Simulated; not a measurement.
All numbers below come from DFT PBE, scalar-relativistic, plane waves, PAW, and for the lanthanide a 4f-in-core norm-conserving potential. Settings: cutoff 770 eV, Γ-centred meshes spaced at most about 0.3 Å⁻¹, and about 0.25 Å⁻¹ or finer for metals (2π included), Gaussian smearing. No spin polarisation in the final relaxations.

All energies are static (0 K, no zero-point motion).

Compare these two cells of ErInC, each relaxed at this level.

1.

```yaml
crystal:
  lattice:
    - [3.89516, 0.00000, 0.00000]
    - [-1.94758, 3.37331, 0.00000]
    - [0.00000, 0.00000, 4.10256]
  atoms:
    - { symbol: Er, position: [0.00000, 0.00000, 0.00000] }
    - { symbol: In, position: [0.66667, 0.33333, 0.50000] }
    - { symbol: C, position: [0.33333, 0.66667, 0.50000] }
```

2.

```yaml
crystal:
  lattice:
    - [4.06154, 0.00000, 0.00000]
    - [-2.03077, 3.51740, 0.00000]
    - [0.00000, 0.00000, 4.59179]
  atoms:
    - { symbol: Er, position: [0.00000, 0.00000, 0.50000] }
    - { symbol: In, position: [0.66667, 0.33333, 0.00000] }
    - { symbol: C, position: [0.66667, 0.33333, 0.50000] }
```

**Question.** Which form is favoured at zero pressure, and by what margin per atom?

**Answer.** Cell 2 is lower, by 0.34 eV/atom. Cell 1 has space group P-6m2 (No. 187), 18.0 Å³/atom and no gap on its mesh; cell 2 has space group P-6m2 (No. 187), 21.9 Å³/atom and no gap. Counting C atoms around Er and In (those within 1.25 times the shortest such distance or 1.15 times the sum of covalent radii, 1.27 where that leaves under three), cell 1 has Er 6, In 3 and cell 2 has Er 3, In 2. The lower one is the more open, so pressure narrows the difference. Even the lower one lies +0.21 eV/atom against the reference forms of the elements (uncorrected), so neither is stable at this level. In cell 1, Er is surrounded by 6 C at 3.04 Å, 6 In at 3.04 Å and 8 Er at 3.90–4.10 Å; In is surrounded by 3 C at 2.25 Å and 6 Er at 3.04 Å; around C lie 3 In at 2.25 Å and 6 Er at 3.04 Å. In cell 2, Er is surrounded by 3 C at 2.34 Å, 6 In at 3.28 Å and 6 Er at 4.06 Å; In has 2 C at 2.30 Å and 6 Er at 3.28 Å; C has 2 In at 2.30 Å and 3 Er at 2.34 Å. Both come from invented guesses. A third cell relaxed alike, in P4/mmm, lies 215 meV/atom below the lower of the two.

Cells relaxed within their symmetry can be saddle points.

The lanthanide is trivalent by construction, without f bands, f moments or other valences.

Run times: 3 of the runs behind this (PBE cell relaxation; inputs of 3 atoms) took 4 to 15 min of wall time each, on one thread of Intel Xeon at 2.5 GHz (Skylake/Cascade Lake). Launch command: `dft run input.yaml --threads 1 --pin off --max-ram 2560MiB --backend cpu --events-out ev --progress --plain --runs-dir out`. The hosts were shared, and the program was a development build.
